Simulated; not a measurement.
Input and command of a calculation (plane waves; scalar-relativistic PAW potentials unless the input names others):

```yaml
crystal:
  lattice:
    - [6.1336027347, 0.0, 0.0]
    - [-3.0668013674, 5.311855785, 0.0]
    - [0.0, 0.0, 8.6048583939]
  atoms:
    - { symbol: Ca, position: [0.5, 0.0, 0.0] }
    - { symbol: Ca, position: [0.0, 0.5, 0.3333333333] }
    - { symbol: Ca, position: [0.5, 0.5, 0.6666666667] }
    - { symbol: Bi, position: [0.1688939706, 0.3377879411, 0.0] }
    - { symbol: Bi, position: [0.6622120589, 0.8311060294, 0.3333333333] }
    - { symbol: Bi, position: [0.1688939706, 0.8311060294, 0.6666666667] }
    - { symbol: Bi, position: [0.3377879411, 0.1688939706, 0.3333333333] }
    - { symbol: Bi, position: [0.8311060294, 0.6622120589, 0.0] }
    - { symbol: Bi, position: [0.8311060294, 0.1688939706, 0.6666666667] }
basis:
  ecutwfc: 420
kpoints:
  mp_grid: { grid: [4, 4, 4] }
hamiltonian:
  xc: pbe
scf:
  occupations: { method: gaussian, width: 0.1 }
  algorithm: density_mixing
  n_extra_bands: 16
output:
  forces: true
  eigenvalues: true
  stress: true
```

```bash
dft run input.yaml --threads 1 --pin off --max-ram 2560MiB --backend cpu --events-out ev --progress --plain --runs-dir out
```

Abridged log:
```
scf.n_extra_bands = 16 over 60 filled bands (N_el = 120.0): the run solves 76 bands
Pseudopotentials: kind: paw
Pseudopotential: Ca, paw, valence charge 10, recommended cutoff 420 eV (normal)
Pseudopotential: Bi, paw, valence charge 15, recommended cutoff 420 eV (normal)
Functional definition: PBE
Crystal: 9 atoms, lattice volume = 280.353 Å³
Basis set: ecut = 420 eV, 5459 PW (Γ), exchange–correlation on 90×90×120 points (8 copies of the dense FFT grid, shifted against one another)
Bands: 76, of which v1, the nominal top of the filled ones, is band 60 counted from 1 (59 counted from 0)
Symmetry: 12 space group operations
Space group: P6422 (ITA 181), of the structure as read, at distance tolerance 6.5e-5 Å
k-points: 12 of 64
Initial density: superposition of atomic densities (neutral atoms: chi_scale 0, normalization atom), corrected by the library's trained network
Initial wavefunctions: pseudopotential atomic-orbital guess
Functional: x = pbe(κ = 0.804, μ = 0.21951497), c = pbe(β = 0.06672455)
SCF iter   1: F=—  HF=-79834.045226 eV  |F-HF|=—  |Δ(HF+E_count)|=         —  Δρ=1.51e-3  dr2=1.09e-2  ethr=1.77e-3  ⟨swp⟩=11.2  Hψ=4622  notcnv=0  defer=12
SCF iter   2: F=—  HF=-79834.051407 eV  |F-HF|=—  |Δ(HF+E_count)|=   6.18e-3  Δρ=1.06e-3  dr2=6.93e-3  ethr=9.08e-6  ⟨swp⟩=3.0  Hψ=1879  notcnv=0  defer=15
SCF iter   3: F=—  HF=-79834.050915 eV  |F-HF|=—  |Δ(HF+E_count)|=   4.91e-4  Δρ=2.80e-4  dr2=3.50e-4  ethr=5.77e-6  ⟨swp⟩=2.0  Hψ=1030  notcnv=0  defer=15
SCF iter   4: F=—  HF=-79834.050808 eV  |F-HF|=—  |Δ(HF+E_count)|=   1.07e-4  Δρ=1.39e-4  dr2=6.99e-5  ethr=2.92e-7  ⟨swp⟩=2.6  Hψ=1451  notcnv=0  defer=15
SCF iter   5: F=—  HF=-79834.050832 eV  |F-HF|=—  |Δ(HF+E_count)|=   2.35e-5  Δρ=5.81e-5  dr2=1.63e-5  ethr=5.83e-8  ⟨swp⟩=2.0  Hψ=930  notcnv=0  defer=15
SCF iter   6: F=—  HF=-79834.050832 eV  |F-HF|=—  |Δ(HF+E_count)|=   4.85e-7  Δρ=1.30e-5  dr2=1.22e-6  ethr=1.36e-8  ⟨swp⟩=2.0  Hψ=980  notcnv=0  defer=15
SCF iter   7: F=-79834.050832 eV  HF=-79834.050832 eV  |F-HF|=5.82e-8  |Δ(HF+E_count)|=   1.09e-7  Δρ=3.04e-6  dr2=8.86e-8  ethr=8.33e-11  ⟨swp⟩=11.1  Hψ=4743  notcnv=0
SCF 1 converged in 7 iterations: F = -79834.050832 eV  dr2 = 8.86e-8
SCF converged after 7 iterations
Free energy (F): -79834.050832 eV
Harris-Foulkes:  -79834.050832 eV  (|F-HF|=5.82e-8)
Internal energy: -79834.021737 eV  (E = F + TS)
E sigma→0 (E₀):  -79834.036284 eV
Entropy (-TS):   -0.029095 eV (-3.233 meV/atom)
Fermi energy:    9.899643 eV
--- Forces (eV/Å), atoms counted from 1 ---
  atom   1  Ca     0.00000000     0.00000000     0.00000000
  atom   2  Ca     0.00000000     0.00000000     0.00000000
  atom   3  Ca     0.00000000     0.00000000     0.00000000
  atom   4  Bi     0.00000000    -0.00160391     0.00000000
  atom   5  Bi     0.00138903     0.00080196     0.00000000
  atom   6  Bi    -0.00138903     0.00080196     0.00000000
  atom   7  Bi    -0.00138903    -0.00080196     0.00000000
  atom   8  Bi     0.00000000     0.00160391     0.00000000
  atom   9  Bi     0.00138903    -0.00080196     0.00000000
--- Stress (GPa, compression-positive) ---
        0.042416       0.000000       0.000000
        0.000000       0.042416       0.000000
        0.000000       0.000000       0.033440
  P = ⅓ Tr σ = 0.0394 GPa (0.394 kbar)
```

Apart from outputs and the relaxation, which only the reference makes, the input differs from a reference run on usual settings in scf.algorithm: not typed → "density_mixing"; kpoints.mp_grid.grid: [6, 6, 6] → [4, 4, 4]; scf.n_extra_bands: not typed → 16. The reference, at the same geometry, ended its own course with pressure 0.00 GPa, largest force 0.001 eV/Å, no gap on the mesh. This run converged in 7 SCF iterations with an energy at zero smearing 1.37 meV/atom below the reference's, pressure 0.04 GPa, largest force 0.002 eV/Å, no gap on the mesh. Its k mesh is looser than usual, and the result moved.

Time: 21 s on 1 thread of Arm Neoverse V1, with other jobs on the host, peak memory 0.53 GiB.